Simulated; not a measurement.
# IrO2: Ir-193 nuclear quadrupole resonance

Cell: a structure deposited in the COD whose atoms were relaxed with PBE, the cell held.

```cif
data_IrO2
_symmetry_space_group_name_H-M 'P4_2/mnm'
_symmetry_Int_Tables_number 136
_cell_length_a 4.4990
_cell_length_b 4.4990
_cell_length_c 3.1460
_cell_angle_alpha 90.000
_cell_angle_beta 90.000
_cell_angle_gamma 90.000
loop_
_atom_site_label
_atom_site_type_symbol
_atom_site_symmetry_multiplicity
_atom_site_Wyckoff_symbol
_atom_site_fract_x
_atom_site_fract_y
_atom_site_fract_z
Ir Ir 2 a 0.0000 0.0000 0.0000
O O 4 f 0.3079 0.3079 0.0000
```

One atom of each set is listed.

All values are calculated (DFT, PBEsol, plane waves and PAW, scalar-relativistic, collinear spin, 420 eV cutoff, Γ-centred 10×10×15 k-points, Fermi–Dirac smearing 0.05 eV), not measured. Start moments as typed (μB): 1 on each Ir, none on the rest.

Ir-193: I = 3/2, Q = 751.0 mb (year-2017 value). Static lattice, zero field.

Q: Predict the zero-field Ir-193 lines of each site.

A: For I = 3/2 there is one line, ν = (|C_Q|/2)(1 + η²/3)^½.

| site | atoms | V_zz (10²¹ V/m²) | C_Q (MHz) | η | line frequencies (MHz) |
| --- | --- | --- | --- | --- | --- |
| Ir | 2 | -12.65 | -230 | 0.54 | 120.4 |

Q: And for 191Ir (I = 3/2, Q = 816.0 mb) on Ir?

A: C_Q scales with Q to -250 MHz, with lines at 130.8 MHz.

With no gap above 0.1 eV, as in a metal, the gradients can converge slowly in k. Spin–orbit coupling is left out, which by the program's warning shifts gradients at and beside heavy atoms such as Ir by some per cent, and by up to a factor of two. Semilocal functionals can leave a metal where correlation in the d or f shell opens a gap in the real compound, and that would change the values at and beside Ir. The start moments die out, and the run ends without spin.

The run took 27 s of wall time (27 s of CPU time) and 0.84 GiB at its peak, on 1 thread of Intel Xeon 6975P-C (Granite Rapids) (x86_64; 16 cores open to the job, memory cap 3.0 GiB, no GPU), a shared host with a load of 0.1 a core.
